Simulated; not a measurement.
## LaTiO3 (perovskite structure)

**The experiment.** The Crystallography Open Database holds a cell as deposited of cubic LaTiO3 (space group Pm-3m), temperature not stated (1954): a = 3.920 Å, 12.05 Å³/atom.

Level of theory: DFT, PBE, scalar-relativistic, collinear spin; plane waves to 420 eV with PAW datasets, 8×8×8 k-mesh, Gaussian smearing of 0.05 eV; PAW files: the program's generated set soft_2.

```cif
data_structure
_symmetry_space_group_name_H-M 'P 1'
_symmetry_Int_Tables_number 1
_cell_length_a 3.9536
_cell_length_b 3.9536
_cell_length_c 3.9536
_cell_angle_alpha 90.000
_cell_angle_beta 90.000
_cell_angle_gamma 90.000
_cell_volume 61.80
loop_
_atom_site_label
_atom_site_type_symbol
_atom_site_fract_x
_atom_site_fract_y
_atom_site_fract_z
_atom_site_occupancy
La1 La 0.00000 0.00000 0.00000 1
Ti1 Ti 0.50000 0.50000 0.50000 1
O1 O 0.00000 0.50000 0.50000 1
O2 O 0.50000 0.50000 0.00000 1
O3 O 0.50000 0.00000 0.50000 1
```

The start was a prototype's sites filled with these elements; the Crystallography Open Database holds the compound in this structure. The ideal cubic cell shuts out tilts of the octahedra, which such structures often take.

Magnetic state: non-magnetic, site spin moments none.

The cell above was scaled in volume, its shape and atoms being fixed by the lattice's symmetry. Energies are counted from the cell above.

Cell and atoms are those of this level's equilibrium.

```json
{"V (Å³/atom)": "11.68", "ΔE (meV/atom)": "?", "P (GPa)": "?"}
{"V (Å³/atom)": "11.86", "ΔE (meV/atom)": "12.1", "P (GPa)": "8.1"}
{"V (Å³/atom)": "12.11", "ΔE (meV/atom)": "2.9", "P (GPa)": "3.8"}
{"V (Å³/atom)": "12.36", "ΔE (meV/atom)": "0.0", "P (GPa)": "0.0"}
{"V (Å³/atom)": "12.61", "ΔE (meV/atom)": "2.7", "P (GPa)": "-3.4"}
{"V (Å³/atom)": "12.85", "ΔE (meV/atom)": "10.5", "P (GPa)": "-6.5"}
{"V (Å³/atom)": "13.22", "ΔE (meV/atom)": "30.5", "P (GPa)": "-10.6"}
{"V (Å³/atom)": "13.60", "ΔE (meV/atom)": "59.2", "P (GPa)": "-14.1"}
```

Question: Fill in the withheld row.

Answer: ΔE (meV/atom): 23.6, P (GPa): 11.7.

Question: What do the points give for the equilibrium volume, the bulk modulus and its pressure derivative (third-order Birch–Murnaghan)?

Answer: V0 = 12.36 Å³/atom, B0 = 182 GPa, B0′ = 4.5.

B0·V0 = 182.3 GPa × 12.36 Å³ = 14.06 eV/atom sets the scale: near the minimum ΔE ≈ ½ B0 V0 x², with x = V/V0 − 1, and a pressure of 1.8 GPa squeezes the volume by about 1 %. At the ends of the curve: x = −5.5 % predicts 21.3 meV/atom and the run gives 23.6; x = +10.0 % predicts 70.3 meV/atom and the run gives 59.2. The lopsidedness is anharmonic: atoms resist being pushed together more than being pulled apart.

**Comparison.** The computed cell (3.954 Å, 12.36 Å³/atom) differs from the database's by +2.6 % in volume, about +0.9 % in length. PBE usually overestimates volumes by a few per cent.

For elements this heavy, spin–orbit coupling would shift levels and gaps; it isn't included here. The run is a metal.

Timing: 8 of the runs behind this (inputs of 5 atoms) needed 3.7 to 16 s of wall time each (median 4.1 s), on 4 threads of AMD EPYC 7R43 (Zen 3). Launch command: `dft run input.yaml --threads 4 --pin off --max-ram 8192MiB --backend cpu --events-out ev --progress --plain --runs-dir out`. The hosts were shared, and the program was a development build.
